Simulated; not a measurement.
YAs at 2.0 GPa: from Born charge to LO–TO splitting and polaron coupling

These are results of DFT LDA, scalar-relativistic, plane waves, PAW, not measurements. Cutoff 420 eV, 8×8×8 k-points (Γ-centred), fixed occupations. No spin polarisation. Phonons by linear response, acoustic sum rule imposed.

The cell is fixed (symmetry leaves no force on the atoms) and stands under 2.0 GPa:
```
Y As
1.0
     0.00000    3.13020    3.13020
     3.13020    0.00000    3.13020
     3.13020    3.13020    0.00000
Y As
1 1
Cartesian
  0.0000 0.0000 0.0000
  1.5651 1.5651 1.5651
```

The cell is the ideal cubic zincblende prototype; whether it is the stable structure of this composition wasn't checked.

Linear response gives ν_TO = 221.2 cm⁻¹, Born charges ±2.780 e (positive on Y) and ε∞ = 7.838. The primitive cell holds 61.340 Å³, and the masses are 88.906 and 74.922 amu.

Task: Find ν_LO and the static dielectric constant.

Result: The long-wave field adds a restoring force: ω_LO² − ω_TO² = Z*²e²/(ε_vac ε∞ μV). In these units ν_LO² − ν_TO² = 4.92064×10⁷ Z*²/(μ V ε∞) cm⁻², with μ = m₁m₂/(m₁ + m₂) = 40.658 amu: 19455 cm⁻². So ν_LO = √(221.2² + 19455) = 261.5 cm⁻¹, and the run gives 261.6. Lyddane–Sachs–Teller then gives ε0 = ε∞ (ν_LO/ν_TO)² = 10.95, against 10.95 in the run (it forms both from the same three quantities, so the match checks the arithmetic only). Between ν_TO and ν_LO the dielectric function is negative and an undamped crystal reflects fully: a reststrahlen band from 38.2 to 45.2 μm.

Task: What do the Clausius–Mossotti polarisability and the Szigeti charge come to?

Result: With the Lorentz local field, α = (3V/4π)(ε∞ − 1)/(ε∞ + 2) = 10.18 Å³ for the pair, and e_S = 3Z*/(ε∞ + 2) = 0.85 e. The Born charge includes the electrons' response to the dipole's own local field, and e_S takes that enhancement out. The Lorentz field assumes point-like polarisable ions, a poor picture once ε∞ is this large, since the electron clouds then overlap or are shared, so both numbers are formal here.

Task: How strongly does a slow electron couple to the LO mode?

Result: For one isotropic parabolic band, Fröhlich's constant is α_F = (1/ε∞ − 1/ε0) √(m* Ry/ħω_LO), with Ry = 13.606 eV, ħω_LO = 32.4 meV and m* in free-electron masses: α_F = 0.0363 × 20.48 × √m* = 0.74 √m*. The band mass isn't part of this run; for m* = 0.1, 0.3 and 1 it gives 0.24, 0.41, 0.74. In weak coupling the polaron lies α_F ħω_LO below the band edge (13 meV at m* = 0.3) with a mass m*(1 + α_F/6); past α_F of about 5 or 6 that expansion fails. A semilocal functional's ε∞ tends to be too large, which taken alone lowers α_F.

Cost: 1 run of about 2.4 core-minutes, on Arm Neoverse N1 (shared hosts).